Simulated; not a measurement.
The calculation used DFT PBE, scalar-relativistic, plane waves, PAW. Settings: cutoff 420 eV, Γ-centred meshes spaced at most about 0.3 Å⁻¹, and about 0.25 Å⁻¹ or finer for metals (2π included), Gaussian smearing. No spin polarisation.

These are static total energies at zero pressure.

Compare these two cells of LiAl₄O, each relaxed at this level.

A. Space group Cmmm (No. 65), orthorhombic, a = 5.143 Å, b = 11.337 Å, c = 4.233 Å. Around Li lie 4 Al at 3.11 Å, 4 O at 3.33 Å and 8 Al at 3.75 Å; Al on a site of symmetry m2m is surrounded by 1 O at 1.73 Å, 4 Al at 2.71 Å, 3 Al at 3.39–3.46 Å and 4 Li at 3.75 Å; Al on a site of symmetry 2/m has 6 Al at 2.57–2.71 Å and 2 Li at 3.11 Å; around O lie 2 Al at 1.73 Å and 4 Li at 3.33 Å.

B. Space group Cmmm (No. 65), orthorhombic, a = 6.001 Å, b = 7.404 Å, c = 4.772 Å. Li is surrounded by 2 Al at 2.40 Å and 4 Al at 2.70 Å; around Al on a site of symmetry 2mm lie 1 O at 1.74 Å, 1 Al at 2.53 Å and 2 Li at 2.70 Å; around Al on a site of symmetry m2m lie 1 Li at 2.40 Å, 1 Al at 2.60 Å and 2 O at 2.72 Å; O is surrounded by 2 Al at 1.74 Å and 4 Al at 2.72 Å.

Question: Which is lower in energy, and by how much?

Answer: A is lower, by 290 meV/atom. A has space group Cmmm (No. 65), 20.6 Å³/atom and no gap on its mesh; B has space group Cmmm (No. 65), 17.7 Å³/atom and no gap. The lower one is the more open, so pressure narrows the difference. Both come from invented guesses. The lowest form computed isn't among them: it has space group P3m1 (No. 156), 16.8 Å³/atom and lies 217 meV/atom below the best shown.

Cells relaxed within their symmetry can be saddle points. Some structure types and database cells were kept out of the candidates from the start, so a known form may be missing.
